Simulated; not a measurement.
# Si2Ru2N: competing structures

These are results of DFT PBE, scalar-relativistic, plane waves, PAW, not measurements. All cells share a 420 eV cutoff and Γ-centred k meshes spaced at most about 0.3 Å⁻¹ (about 0.25 or finer for metals, 2π included). No spin polarisation.

Formation energies are uncorrected and refer to the elements' standard structures at the same level (N₂ as a molecule).

These are static total energies at zero pressure. The comparison covers the computed candidates alone.

Invented guesses were relaxed alike, and ends that match in structure were merged. ΔE counts from the first row. Coordination counts Ru or Si atoms around N (for each partner element, those within 1.25 times its shortest distance or 1.15 times the sum of covalent radii, where it is the nearest in units of that sum or under 1.3; a plus sign parts groups by distance over the sum of covalent radii; the shortest distance is added where it exceeds 1.18 times the sum of covalent radii). The ends were matched against large subsets of the Crystallography Open Database and the Materials Project, so a missing match doesn't prove that a structure is unreported.

| # | reached from | type and space group | atoms | Å³/atom | coordination | ΔE (meV/atom) | gap on mesh (eV) | in databases |
| --- | --- | --- | --- | --- | --- | --- | --- | --- |
| 1 | Nb2CS2 type (P-3m1) | P-3m1 (No. 164) | 5 | 11.4 | N 6 | 0 | 0.00 | no match |
| 2 | random cell | P4/mmm (No. 123) | 5 | 13.9 | N 2+8 | 818 | 0.00 | no match |
| 3 | YFe2Si2 type (I4/mmm) | I4/mmm (No. 139) | 5 | 14.9 | N 8 from 3.0 Å | 1132 | 0.00 | no match |
| 4 | random cell | P6/mmm (No. 191) | 5 | 14.8 | N 6 from 2.4 Å | 1443 | 0.00 | no match |

The lowest: Space group P-3m1 (No. 164), trigonal, a = 2.804 Å, c = 8.384 Å. Si has 3 N at 2.08 Å and 3 Ru at 2.38 Å; around Ru lie 3 Si at 2.38 Å and 9 Ru at 2.78–2.80 Å; around N lie 6 Si at 2.08 Å. Its energy over the elements is −0.17 eV/atom. A negative formation energy is needed for stability but isn't enough: competing phases decide. An observed structure of this formula, if there is one, may be missing.

```
Si Ru N
1.0
     2.80416    0.00000    0.00000
    -1.40208    2.42848    0.00000
     0.00000    0.00000    8.38410
Si Ru N
2 2 1
Cartesian
  0.0000 1.6190 1.3123
  1.4021 0.8095 7.0718
  0.0000 1.6190 5.3225
  1.4021 0.8095 3.0616
  0.0000 0.0000 0.0000
```

The second: Space group P4/mmm (No. 123), tetragonal, a = 3.348 Å, c = 6.206 Å. Around Si lie 1 N at 1.79 Å and 4 Ru at 2.42 Å; Ru has 4 Si at 2.42 Å, 1 Ru at 2.60 Å and 4 N at 2.70 Å; around N lie 2 Si at 1.79 Å and 8 Ru at 2.70 Å. Counting Ru or Si atoms around N, the first has N 6 and the second has N 2+8. Cells relaxed within their symmetry can be saddle points.

Space group P4/mmm (No. 123). a = 3.348 Å, b = 3.348 Å, c = 6.206 Å, α = 90.00°, β = 90.00°, γ = 90.00°
```
atom  site  symmetry       x       y       z
  Si    2g       4mm  0.0000  0.0000  0.2892
  Ru    2h       4mm  0.5000  0.5000  0.2098
   N    1a     4/mmm  0.0000  0.0000  0.0000
```

Some types were kept out of the candidates beforehand, so the set may lack a known form.
